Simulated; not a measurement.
Structure: YB3N4, ordered on the wurtzite lattice (P3m1) with 8 atoms a cell, at its r2SCAN minimum. It is trigonal, P3m1 (No. 156); conventional cell a = 2.779 Å, c = 9.770 Å, 8.17 Å³ an atom. B has 4 N at 1.58–1.68 Å; B has 4 N at 1.50–1.69 Å; B has 4 N at 1.57–1.69 Å; Y has 4 N at 2.06–2.30 Å; N has 4 B at 1.58–1.69 Å; N has 1 B at 1.50 Å and 3 Y at 2.06 Å; N has 4 B at 1.57–1.69 Å; N has 3 B at 1.68 Å and 1 Y at 2.30 Å.

```
B Y N
1.0
     2.77878    0.00000    0.00000
    -1.38939    2.40649    0.00000
     0.00000    0.00000    9.76967
B Y N
3 1 4
Direct
  0.33333 0.66667 0.04110
  0.33333 0.66667 0.46874
  0.66667 0.33333 0.25536
  0.66667 0.33333 0.75420
  0.33333 0.66667 0.20255
  0.33333 0.66667 0.62275
  0.66667 0.33333 0.41565
  0.66667 0.33333 0.98966
```

4 runs of the program on this cell differ in the functional (and in the settings that go with it). Levels are in eV from each run's valence top; v1 is the last filled band, c1 the first empty one.

Run A, mean stress -3.0 GPa (compression positive):
```
point     v2     v1    c1    c2
    Γ  -0.14  -0.14  2.22  5.49
    M  -1.50  -1.01  1.20  4.80
    K  -2.31   0.00  3.23  3.30
```

Run B, mean stress +3.2 GPa (compression positive):
```
point     v2     v1    c1    c2
    Γ  -0.23  -0.23  1.35  4.35
    M  -1.35  -0.93  0.41  3.82
    K  -2.07   0.00  2.30  2.43
```

Run C, mean stress -2.9 GPa (compression positive):
```
point     v2     v1    c1    c2
    Γ  -0.13  -0.13  2.93  6.23
    M  -1.52  -1.04  1.92  5.51
    K  -2.33   0.00  3.94  4.00
```

Run D, mean stress 0.0 GPa (compression positive):
```
point     v2     v1    c1    c2
    Γ  -0.19  -0.19  1.65  4.59
    M  -1.40  -0.98  0.58  4.16
    K  -2.15   0.00  2.58  2.70
```

**Question.** Match the runs to PBE, r2SCAN, HSE06, PBE0.

**Answer.** A is HSE06, B is PBE, C is PBE0, D is r2SCAN. In order of the gap: PBE 0.41, r2SCAN 0.58, HSE06 1.20, PBE0 1.92 eV. The stress vanishes for r2SCAN, which relaxed the cell.

The calculation is spin-unpolarised, and the structure need not be a phase that has been made.

The stress of a hybrid is loosely converged in these runs.

The meshes of the hybrids are coarse, so their gaps aren't converged to the digits shown.

Wall times with 8 atoms in the input: PBE band structure, 4.5 s; r2SCAN single point, 8.2 s; r2SCAN relaxation, 19 s; PBE relaxation, 32 s; PBE0 single point, 33 s; HSE06 single point, 45 s. They ran on 4 threads of Intel Xeon Platinum 8488C (Sapphire Rapids). Launch command: `dft run input.yaml --threads 4 --pin off --max-ram 6451MiB --backend cpu --events-out ev --progress --plain --runs-dir out`. The times give a sense of scale, and aren't a controlled comparison. The hosts were shared, and the program was a development build.
